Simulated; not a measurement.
Method: DFT PBE, scalar-relativistic, plane waves, PAW. Settings: cutoff 420 eV, Γ-centred meshes spaced at most about 0.3 Å⁻¹, and about 0.25 Å⁻¹ or finer for metals (2π included), Gaussian smearing. No spin polarisation in the final relaxations.

All energies are static (0 K, no zero-point motion).

Compare these two cells of BeCl2, each relaxed at this level.

A.

```cif
data_structure
_symmetry_space_group_name_H-M 'P4/mmm'
_symmetry_Int_Tables_number 123
_cell_length_a 3.5379
_cell_length_b 3.5379
_cell_length_c 4.1214
_cell_angle_alpha 90.000
_cell_angle_beta 90.000
_cell_angle_gamma 90.000
_cell_volume 51.59
loop_
_atom_site_label
_atom_site_type_symbol
_atom_site_symmetry_multiplicity
_atom_site_Wyckoff_symbol
_atom_site_fract_x
_atom_site_fract_y
_atom_site_fract_z
_atom_site_occupancy
Be1 Be 1 a 0.00000 0.00000 0.00000 1
Cl1 Cl 1 b 0.00000 0.00000 0.50000 1
Cl2 Cl 1 c 0.50000 0.50000 0.00000 1
```

B.

```cif
data_structure
_symmetry_space_group_name_H-M 'P-6m2'
_symmetry_Int_Tables_number 187
_cell_length_a 3.4527
_cell_length_b 3.4527
_cell_length_c 9.7939
_cell_angle_alpha 90.000
_cell_angle_beta 90.000
_cell_angle_gamma 120.000
_cell_volume 101.11
loop_
_atom_site_label
_atom_site_type_symbol
_atom_site_symmetry_multiplicity
_atom_site_Wyckoff_symbol
_atom_site_fract_x
_atom_site_fract_y
_atom_site_fract_z
_atom_site_occupancy
Be1 Be 2 g 0.00000 0.00000 0.80670 1
Cl1 Cl 1 c 0.33333 0.66667 0.00000 1
Cl2 Cl 1 d 0.33333 0.66667 0.50000 1
Cl3 Cl 2 i 0.66667 0.33333 0.26679 1
```

Task: Which form is favoured at zero pressure, and by what margin per atom?

Result: A is lower, by 0.32 eV/atom. A has space group P4/mmm (No. 123), 17.2 Å³/atom and a gap of 2.33 eV on its mesh; B has space group P-6m2 (No. 187), 16.9 Å³/atom and no gap. Counting Cl atoms around Be (those within 1.25 times the shortest such distance or 1.15 times the sum of covalent radii, 1.27 where that leaves under three; a plus sign parts nearer from farther groups), A has Be 2+4 and B has Be 3. Both come from invented guesses. The part of the Crystallography Open Database at hand lists BeCl2 in space groups No. 72, 142, 154; no cell shown has one of them.

No dispersion correction is applied, so the spacing and binding between layers, chains or molecules are poorly described (P-6m2), and this can change margins and order among such cells. Kohn–Sham gaps at this level usually fall short of measured ones. Cells relaxed within their symmetry can be saddle points.

Time and hardware: of two of the runs behind this (PBE cell relaxation; inputs of 3 to 6 atoms), the shorter needed 21 s of wall time and the longer 2 min, on one thread of Intel Xeon at 2.5 GHz (Skylake/Cascade Lake). Launch command: `dft run input.yaml --threads 1 --pin off --max-ram 2560MiB --backend cpu --events-out ev --progress --plain --runs-dir out`. The hosts were shared, so the times are rough. The program was a development build.
